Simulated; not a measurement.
Method: DFT PBE, scalar-relativistic, plane waves, PAW. All cells share a 420 eV cutoff and Γ-centred k meshes spaced at most about 0.3 Å⁻¹ (about 0.25 or finer for metals, 2π included). Spin is collinear in cells that carry moments; the others ran without spin or lost their moments.

Temperature and zero-point effects are left out.

Question: Order these relaxed structures of V3Se4F by energy, lowest first, with the energy over the lowest of them.
1.
(parallel moments up to 0.4 μB)
```cif
data_structure
_symmetry_space_group_name_H-M 'P4/mmm'
_symmetry_Int_Tables_number 123
_cell_length_a 3.0873
_cell_length_b 3.0873
_cell_length_c 12.7473
_cell_angle_alpha 90.000
_cell_angle_beta 90.000
_cell_angle_gamma 90.000
_cell_volume 121.50
loop_
_atom_site_label
_atom_site_type_symbol
_atom_site_symmetry_multiplicity
_atom_site_Wyckoff_symbol
_atom_site_fract_x
_atom_site_fract_y
_atom_site_fract_z
_atom_site_occupancy
V1 V 2 h 0.50000 0.50000 0.24777 1
V2 V 1 d 0.50000 0.50000 0.50000 1
Se1 Se 2 g 0.00000 0.00000 0.86031 1
Se2 Se 2 g 0.00000 0.00000 0.38010 1
F1 F 1 c 0.50000 0.50000 0.00000 1
```

2.
(no moments)
```cif
data_structure
_symmetry_space_group_name_H-M 'P-3m1'
_symmetry_Int_Tables_number 164
_cell_length_a 4.1942
_cell_length_b 4.1942
_cell_length_c 9.0835
_cell_angle_alpha 90.000
_cell_angle_beta 90.000
_cell_angle_gamma 120.000
_cell_volume 138.38
loop_
_atom_site_label
_atom_site_type_symbol
_atom_site_symmetry_multiplicity
_atom_site_Wyckoff_symbol
_atom_site_fract_x
_atom_site_fract_y
_atom_site_fract_z
_atom_site_occupancy
V1 V 1 b 0.00000 0.00000 0.50000 1
V2 V 2 c 0.00000 0.00000 0.23074 1
Se1 Se 2 d 0.33333 0.66667 0.83424 1
Se2 Se 2 d 0.33333 0.66667 0.38702 1
F1 F 1 a 0.00000 0.00000 0.00000 1
```

3.
(parallel moments up to 1.9 μB, with smaller opposite ones on Se)
```cif
data_structure
_symmetry_space_group_name_H-M 'P-43m'
_symmetry_Int_Tables_number 215
_cell_length_a 5.4387
_cell_length_b 5.4387
_cell_length_c 5.4387
_cell_angle_alpha 90.000
_cell_angle_beta 90.000
_cell_angle_gamma 90.000
_cell_volume 160.87
loop_
_atom_site_label
_atom_site_type_symbol
_atom_site_symmetry_multiplicity
_atom_site_Wyckoff_symbol
_atom_site_fract_x
_atom_site_fract_y
_atom_site_fract_z
_atom_site_occupancy
V1 V 3 d 0.50000 0.00000 0.00000 1
Se1 Se 4 e 0.28808 0.28808 0.28808 1
F1 F 1 a 0.00000 0.00000 0.00000 1
```

Answer: 2 (0 meV/atom), 3 (105 meV/atom), 1 (150 meV/atom). Forms: cell 2 P-3m1; cell 3 P-43m; cell 1 P4/mmm. Counting F or Se atoms around V (for each partner element, those within 1.25 times its shortest distance or 1.15 times the sum of covalent radii, where it is the nearest in units of that sum or under 1.3; a plus sign parts groups by distance over the sum of covalent radii; a slash parts the counts of unlike sites): cell 2 has V 6/7; cell 3 has V 4+2; cell 1 has V 8. All come from invented guesses. The lowest form computed is the arrangement of cell 2 with parallel moments up to 1.8 μB, with smaller opposite ones on Se (P-3m1), 60 meV/atom below it.

No Hubbard U is applied to the 3d shell of V. The magnetic state reached may not be the lowest. Cells relaxed within their symmetry can be saddle points. Some types were kept out of the candidates beforehand, so the set may lack a known form.
